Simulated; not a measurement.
Theory: DFT PBE, scalar-relativistic, plane waves, PAW. Settings: cutoff 420 eV, Γ-centred meshes spaced at most about 0.3 Å⁻¹ (2π included), Gaussian smearing. No spin polarisation.

These are static total energies at zero pressure.

Two forms of ScH₅ were relaxed alike.

1.

```
Sc H
1.0
     1.82965    1.05635    3.14686
    -1.82965    1.05635    3.14686
     0.00000   -2.11270    3.14686
Sc H
1 5
Direct
  0.50000 0.50000 0.50000
  0.30349 0.00000 0.69651
  0.69651 0.30349 0.00000
  0.00000 0.69651 0.30349
  0.09909 0.09909 0.09909
  0.90091 0.90091 0.90091
```

2.

```
Sc H
1.0
     3.62682    0.00000    0.00000
     0.00000    3.62682    0.00000
     0.00000    0.00000    3.62682
Sc H
1 5
Direct
  0.50000 0.50000 0.50000
  0.19828 0.19828 0.19828
  0.80172 0.80172 0.19828
  0.80172 0.19828 0.80172
  0.19828 0.80172 0.80172
  0.00000 0.00000 0.00000
```

Task: Which is lower in energy, and by how much?

Result: Cell 1 is lower, by 191 meV/atom. Cell 1 has space group R32 (No. 155), 6.1 Å³/atom and a gap of 0.32 eV on its mesh; cell 2 has space group P-43m (No. 215), 8.0 Å³/atom and a gap of 1.14 eV. Counting H atoms around Sc (those within 1.25 times the shortest such distance or 1.15 times the sum of covalent radii, 1.27 where that leaves under three), cell 1 has Sc 12 and cell 2 has Sc 4. The denser one is the lower, and pressure would at first widen the difference. Even the lower one lies +0.16 eV/atom against the reference forms of the elements (uncorrected), so neither is stable at this level. Both come from invented guesses. The lowest form computed isn't among them: it has space group P6/mmm (No. 191), 6.6 Å³/atom and lies 98 meV/atom below the best shown.

Kohn–Sham gaps at this level usually fall short of measured ones. With hydrogen, zero-point motion can shift such differences by 10 meV/atom or more. Cells relaxed within their symmetry can be saddle points. Some types were kept out of the candidates beforehand, so the set may lack a known form.
